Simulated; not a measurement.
Method: DFT PBE, scalar-relativistic, plane waves, PAW, and for the lanthanide a 4f-in-core norm-conserving potential. All cells share a 690 eV cutoff and Γ-centred k meshes spaced about 0.3 Å⁻¹ or finer (0.25 for metals, 2π included). No spin polarisation.

Relaxed forms of TmGa3Hg3As2N4:

Cell 1.

```cif
data_structure
_symmetry_space_group_name_H-M 'P3m1'
_symmetry_Int_Tables_number 156
_cell_length_a 6.5621
_cell_length_b 6.5621
_cell_length_c 10.4858
_cell_angle_alpha 90.000
_cell_angle_beta 90.000
_cell_angle_gamma 120.000
_cell_volume 391.04
loop_
_atom_site_label
_atom_site_type_symbol
_atom_site_symmetry_multiplicity
_atom_site_Wyckoff_symbol
_atom_site_fract_x
_atom_site_fract_y
_atom_site_fract_z
_atom_site_occupancy
Tm1 Tm 1 a 0.00000 0.00000 0.05224 1
Ga1 Ga 3 d 0.99611 0.49806 0.96941 1
Hg1 Hg 3 d 0.50039 0.00078 0.47422 1
As1 As 1 b 0.33333 0.66667 0.63742 1
As2 As 1 c 0.66667 0.33333 0.30799 1
N1 N 3 d 0.83014 0.66028 0.97476 1
N2 N 1 b 0.33333 0.66667 0.97718 1
```

Cell 2.

```cif
data_structure
_symmetry_space_group_name_H-M 'P1'
_symmetry_Int_Tables_number 1
_cell_length_a 3.3631
_cell_length_b 8.2410
_cell_length_c 9.9822
_cell_angle_alpha 105.610
_cell_angle_beta 91.802
_cell_angle_gamma 90.184
_cell_volume 266.30
loop_
_atom_site_label
_atom_site_type_symbol
_atom_site_symmetry_multiplicity
_atom_site_Wyckoff_symbol
_atom_site_fract_x
_atom_site_fract_y
_atom_site_fract_z
_atom_site_occupancy
Tm1 Tm 1 a 0.29569 0.82459 0.68871 1
Ga1 Ga 1 a 0.28265 0.21088 0.55780 1
Ga2 Ga 1 a 0.77338 0.85541 0.45033 1
Ga3 Ga 1 a 0.77789 0.45782 0.49454 1
Hg1 Hg 1 a 0.61098 0.75306 0.19135 1
Hg2 Hg 1 a 0.27787 0.25455 0.19021 1
Hg3 Hg 1 a 0.80920 0.40538 0.86599 1
As1 As 1 a 0.29669 0.15454 0.92941 1
As2 As 1 a 0.32387 0.68842 0.93740 1
N1 N 1 a 0.79019 0.31802 0.62838 1
N2 N 1 a 0.78462 0.69664 0.57457 1
N3 N 1 a 0.27821 0.97297 0.52953 1
N4 N 1 a 0.26913 0.35128 0.40607 1
```

Question: How do gap and energy differ between these forms?

Answer: Gaps on the mesh: 1.39 eV for cell 1, none for cell 2. Lowest in energy is cell 2; cell 1 lies 29 meV/atom higher. The widest gap doesn't belong to the lowest form. Counting As or N atoms around Ga, Hg and Tm (for each partner element, those within 1.25 times its shortest distance or 1.15 times the sum of covalent radii, where it is the nearest in units of that sum or under 1.3; a slash parts the counts of unlike sites): cell 1 (P3m1, 30.1 Å³/atom) has Tm 3, Ga 3, Hg 2; cell 2 (P1, 20.5 Å³/atom) has Tm 5, Ga 3/4, Hg 1/2/5.

Gaps are read on each cell's k mesh and can be smaller between its points; Kohn–Sham gaps at this level usually fall short of measured ones, and a small gap can close altogether. For metals, differences of a few meV/atom aren't resolved. Weakly bound directions are ill-defined at this level, which has no dispersion term (P3m1), and this can change margins and order among such cells. These runs have no spin–orbit coupling, which can matter for Hg. With atoms moved at random, cell 2 came back. Cell 1 had no clear such test and can be a saddle point. Some candidate types were left out of the draw beforehand, so a known form may be missing.

The lanthanide is trivalent by construction, without f bands, f moments or other valences.

Run times: of two of the runs behind this (PBE cell relaxation; inputs of 13 atoms), the shorter needed 11 min of wall time and the longer 35 min, on one thread of Intel Xeon 6975P-C (Granite Rapids). Launch command: `dft run input.yaml --threads 1 --pin off --max-ram 2816MiB --backend cpu --events-out ev --progress --plain --runs-dir out`. The hosts were shared, so the times are rough. The program was a development build.
